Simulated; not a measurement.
Density of states of LiAg

```
Ag Li
1.0
     2.87813    0.00000    0.00000
     0.00000    2.87813    0.00000
     0.00000    0.00000    3.45873
Ag Li
1 1
Cartesian
  0.0000 0.0000 0.0000
  1.4391 1.4391 1.7294
```

Conventional cell: a = 2.878 Å, b = 2.878 Å, c = 3.459 Å, α = 90.00°, β = 90.00°, γ = 90.00°. Ag (atom 1) is surrounded by 8 Li at 2.67 Å and 4 Ag at 2.88 Å. Around Li (atom 2) lie 8 Ag at 2.67 Å and 4 Li at 2.88 Å.

The structure comes from a relaxation in the same program, started in the L10 type, and has space group P4/mmm. Whether it is a known phase or the ground state wasn't checked.

Theory: DFT, LDA, all-electron LAPW, scalar-relativistic.

Numerical set-up: a Γ-centred 14×14×11 k mesh, Fermi–Dirac smearing of 0.08 eV, basis error target 0.5 meV/atom, no spin polarisation.

States per eV and cell, averaged over 0.4 eV, from -5.8 to 4.0 eV, with energies (bin centres) from the Fermi level; empty bins are left out. The partial columns, the largest 3 alone, are projections on Löwdin-orthogonalised atomic shells (those that the program's projection atoms carry: the occupied ones and, for some elements, an empty d or f shell; other empty shells have no column), summed over atoms of an element. Weights on diffuse s and p shells depend on that basis and aren't pure angular character.

```csv
E (eV),total,Ag 4d,Ag 5s,Li 2s
-5.7,3.18,2.77,0.29,0.10
-5.3,6.22,5.67,0.30,0.20
-4.9,4.63,4.33,0.16,0.11
-4.5,4.54,4.33,0.11,0.07
-4.1,4.94,4.78,0.10,0.04
-3.7,1.71,1.49,0.13,0.07
-3.3,0.70,0.45,0.16,0.08
-2.9,0.45,0.16,0.19,0.09
-2.5,0.37,0.08,0.19,0.09
-2.1,0.36,0.06,0.18,0.09
-1.7,0.36,0.05,0.18,0.11
-1.3,0.41,0.05,0.18,0.14
-0.9,0.45,0.05,0.19,0.15
-0.5,0.50,0.05,0.20,0.16
-0.1,0.58,0.04,0.17,0.19
0.3,0.57,0.03,0.14,0.20
0.7,0.58,0.03,0.12,0.20
1.1,0.59,0.03,0.10,0.19
1.5,0.56,0.02,0.09,0.16
1.9,0.52,0.02,0.08,0.13
2.3,0.47,0.01,0.06,0.11
2.7,0.45,0.01,0.06,0.08
3.1,0.44,0.01,0.07,0.06
3.5,0.40,0.01,0.07,0.04
3.9,0.35,0.01,0.07,0.04
```

Q: Where is the centre of the filled Ag 4d states between -14 eV and the top of the filled states?

A: -4.70 eV from the Fermi level.

The run behind this (2 atoms in its input) took 80 s of wall time on one thread of Intel Xeon at 2.5 GHz (Skylake/Cascade Lake), with a peak memory of 0.62 GiB. The command was `dft run input.yaml --threads 1 --pin off --max-ram 2048MiB --backend cpu --events-out ev --progress --plain --runs-dir out`. The host was shared with other jobs. The program was a development build.
